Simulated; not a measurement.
**NaCaBr2: relaxation step by step**

The cell of NaCaBr2 is invented: 3-, 6-connected net, the two elements on its two kinds of vertex, guests in its cages (Imm2, No. 44) (guest Na). Its size is a rough estimate.

```
Na Ca Br
1.0
    -2.14062    3.77309    3.25857
     2.14062   -3.77309    3.25857
     2.14062    3.77309   -3.25857
Na Ca Br
1 1 2
Direct
  0.83330 0.83330 0.00000
  0.36562 0.86562 0.50000
  0.97896 0.22392 0.75503
  0.46889 0.22392 0.24497
```

Level of theory: DFT PBE, scalar-relativistic, plane waves, PAW. Cutoff 420 eV, Gaussian smearing, Γ-centred meshes. Cell and atoms relax on a converged mesh. In metals the finer mesh still leaves noise of several meV/atom or more. The steps can't lower the symmetry of their start. No spin polarisation.

Steps on the 14×14×14 mesh (4 atoms, 9 steps). The free energy counts from the last step; the plane-wave basis is renewed at times, which shifts energy and pressure.

```tsv
step	ΔF (meV/atom)	V (Å³/atom)	P (GPa)	largest force component (eV/Å)
1	84.8	26.32	3.31	0.228
2	34.2	28.55	1.13	0.170
3	4.9	30.13	0.01	0.100
4	1.6	30.21	-0.16	0.074
5	1.0	30.07	-0.06	0.025
6	0.7	29.97	0.00	0.010
7	0.1	29.97	0.05	0.010
8	0.0	30.06	0.00	0.003
9	0.0	30.06	0.00	0.003
```

The relaxed structure, after a last relaxation on the converged mesh:

```
CELL_PARAMETERS angstrom
-2.00221 4.22506 3.55344
2.00221 -4.22506 3.55344
2.00221 4.22506 -3.55344
ATOMIC_POSITIONS crystal
Na 0.85279 0.85279 0.00000
Ca 0.39988 0.89988 0.50000
Br 0.97169 0.19705 0.77464
Br 0.42241 0.19705 0.22536
```

The symmetry stays Imm2 (No. 44). The volume per atom grows by 14.2 %, from 26.3 to 30.1 Å³. The shortest distance goes from 2.97 Å (Na–Br) to 3.10 Å (Na–Br). Around Na lie 6 Br at 3.10–3.26 Å; around Ca lie 6 Br at 3.12–3.14 Å; Br has 3 Na at 3.10–3.26 Å and 3 Ca at 3.12–3.14 Å.

For NaCaBr2, the volume per atom is 30.06 Å³ and the density is 3.08 g/cm³. The energy over the elements is −1.33 eV/atom and the gap on the 14×14×14 mesh of the 4-atom cell is 0 eV (a metal).

Formation energies are uncorrected and refer to the elements' standard structures at the same level. The references include crystalline Br.

The last run used Gaussian smearing of 0.10 eV. An odd number of electrons in the primitive cell allows no gap without spin; a larger cell or a magnetic state could open one. The cell is a metal run without spin; a magnetic state may lie lower. The reference form of Br is held partly by dispersion forces, which this level lacks. Symmetry constrained the relaxation, so the result can be a saddle point. In all, the 3 runs took 27 min on 1 thread of Arm Neoverse V1, on a shared host.
